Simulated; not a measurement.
All numbers below come from an electronic-structure code, DFT PBE, scalar-relativistic, plane waves, PAW. All cells share a 420 eV cutoff and Γ-centred k meshes spaced at most about 0.3 Å⁻¹ (about 0.25 or finer for metals, 2π included). No spin polarisation.

Temperature and zero-point effects are left out.

Compare these two cells of Zn₃In₄O, each relaxed at this level.

A. Space group I-43m (No. 217), cubic, a = 7.005 Å. Around Zn lie 4 In at 2.87 Å, 4 In at 3.37 Å, 2 O at 3.50 Å and 4 Zn at 3.50 Å; In is surrounded by 1 O at 2.26 Å, 3 Zn at 2.87 Å and 3 Zn at 3.37 Å; O is surrounded by 4 In at 2.26 Å and 6 Zn at 3.50 Å.

B. Space group Cmmm (No. 65), orthorhombic, a = 9.348 Å, b = 10.968 Å, c = 3.290 Å. Zn on a site of symmetry mmm has 2 In at 2.91 Å, 2 Zn at 3.29 Å and 4 In at 3.32 Å; Zn on a site of symmetry 2/m is surrounded by 6 In at 2.80–2.86 Å and 2 Zn at 3.29 Å; In on a site of symmetry m2m is surrounded by 1 O at 2.58 Å, 5 Zn at 2.86–2.91 Å and 2 In at 3.29 Å; In on a site of symmetry 2mm is surrounded by 2 O at 2.43 Å, 2 Zn at 2.80 Å, 2 In at 3.29 Å and 2 Zn at 3.32 Å; O has 4 In at 2.43 Å and 2 In at 2.58 Å.

Question: Which is lower in energy, and by how much?

Answer: B is lower, by 7 meV/atom. A has space group I-43m (No. 217), 21.5 Å³/atom and no gap on its mesh; B has space group Cmmm (No. 65), 21.1 Å³/atom and no gap. Counting In or Zn atoms around O (for each partner element, those within 1.25 times its shortest distance or 1.15 times the sum of covalent radii, where it is the nearest in units of that sum or under 1.3), A has O 4 and B has O 6. Both come from invented guesses. The lowest form computed isn't among them: it has space group P3m1 (No. 156), 20.9 Å³/atom and lies 83 meV/atom below the best shown.

The k mesh leaves some 4 meV/atom of noise in the energy of each metallic cell. Cells relaxed within their symmetry can be saddle points. Some types were kept out of the candidates beforehand, so the set may lack a known form.
